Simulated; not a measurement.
The elements of this relaxed trial crystal are hidden behind letters.

```
lattice vectors (Å)
   6.2646    0.0000    0.0000
   0.0000    6.2646    0.0000
   0.0000    0.0000    6.2646
fractional positions
X 0.0000 0.0000 0.0000
Z 0.0000 0.5000 0.5000
Z 0.5000 0.0000 0.5000
Z 0.5000 0.5000 0.0000
Q 0.2567 0.2567 0.7433
Q 0.2567 0.7433 0.2567
Q 0.7433 0.2567 0.2567
Q 0.7433 0.7433 0.7433
```

Computed with DFT PBE, scalar-relativistic, plane waves, PAW. Cutoff 420 eV, Γ-centred 6×6×6 mesh (8-atom cell), Gaussian smearing of 0.02 eV, no spin polarisation.

* Space group: P-43m (No. 215)
* Conventional cell: a = 6.265 Å
* Volume per atom: 30.73 Å³
* Density: 4.94 g/cm³
* Energy over the elements: −0.559 eV/atom
* Gap on the 6×6×6 mesh of the 8-atom cell: 1.24 eV

Energies are uncorrected and count from the elements' standard states at the same level.

Question: X is an s-block element of period 3, Z is a d-block element of period 4 and Q is a p-block element of period 5. Which elements are they?

Answer: X = Mg, Z = Zn, Q = Te, so the formula is MgZn3Te4. Density times volume gives a mean mass of 4.94 × 30.73/1.6605 = 91.4 u per atom, and this set has 91.4 u. Mg has 4 Te at 2.79 Å; Zn has 4 Te at 2.69 Å; around Te lie 3 Zn at 2.69 Å and 1 Mg at 2.79 Å. Other sets within the hints have nearly the same mass, so mass alone doesn't settle it; this one was computed.

These runs have no spin–orbit coupling, which can matter for Te. Kohn–Sham gaps at this level usually fall short of measured ones. The missing spin–orbit coupling can work the other way here. A structure relaxed within its symmetry needn't be a true minimum.

Wall times with 8 atoms in the input, where recorded: PBE single point, 3.2 s; PBE cell relaxation, 17 s. They ran on 4 threads of Arm Neoverse V2. Launch command: `dft run input.yaml --threads 4 --pin off --max-ram 8192MiB --backend cpu --events-out ev --progress --plain --runs-dir out`. This isn't a like-for-like benchmark. The hosts were shared, so the times are rough. The program was a development build.
